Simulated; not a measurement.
# AlCu3: the cost of one run

Computed with an electronic-structure code (DFT PBE, scalar-relativistic, plane waves, PAW, unless a step's input says otherwise).

### Step 1. The structure to begin with

It takes space group Pm-3m (No. 221, cubic). The conventional cell has a = 3.665 Å, b = 3.665 Å, c = 3.665 Å, α = 90.00°, β = 90.00°, γ = 90.00°. Al (site symmetry m-3m) has 12 Cu at 2.59 Å in its first shell of neighbours. Cu (site symmetry 4/mmm) is surrounded by 4 Al at 2.59 Å and 8 Cu at 2.59 Å.

Structure file:

```cif
data_structure
_symmetry_space_group_name_H-M 'P 1'
_symmetry_Int_Tables_number 1
_cell_length_a 3.6652
_cell_length_b 3.6652
_cell_length_c 3.6652
_cell_angle_alpha 90.000
_cell_angle_beta 90.000
_cell_angle_gamma 90.000
_cell_volume 49.24
loop_
_atom_site_label
_atom_site_type_symbol
_atom_site_fract_x
_atom_site_fract_y
_atom_site_fract_z
_atom_site_occupancy
Al1 Al 0.00000 0.00000 0.00000 1
Cu1 Cu 0.00000 0.50000 0.50000 1
Cu2 Cu 0.50000 0.00000 0.50000 1
Cu3 Cu 0.50000 0.50000 0.00000 1
```

Recipe of the guess: species swapped into a database cell of CeRh3 (Pm-3m, No. 221), with Al on the Ce sites and Cu on the Rh sites. Lengths come from tabulated atomic sizes and are only a guess.

### Step 2. A first look at the guess

Contents of input.yaml:

```yaml
crystal:
  lattice:
    - [3.66520394, 0.0, 0.0]
    - [0.0, 3.66520394, 0.0]
    - [0.0, 0.0, 3.66520394]
  atoms:
    - { symbol: Al, position: [0.0, 0.0, 0.0] }
    - { symbol: Cu, position: [0.0, 0.5, 0.5] }
    - { symbol: Cu, position: [0.5, 0.0, 0.5] }
    - { symbol: Cu, position: [0.5, 0.5, 0.0] }
basis:
  ecutwfc: 420
kpoints:
  mp_grid: { grid: [6, 6, 6] }
hamiltonian:
  xc: pbe
scf:
  occupations: { method: gaussian, width: 0.1 }
  lower_state_search: "off"
output:
  forces: true
  stress: true
  eigenvalues: true
```

The run is started by

```console
> dft run input.yaml --threads 1 --pin off --max-ram 2560MiB --backend cpu --events-out ev --progress --plain --runs-dir out
```

Q: Estimate wall time and peak memory on 1 thread of Intel Xeon at 2.50GHz (Skylake/Cascade Lake), shared host.

About 4.4 s, with a peak of 0.34 GiB.
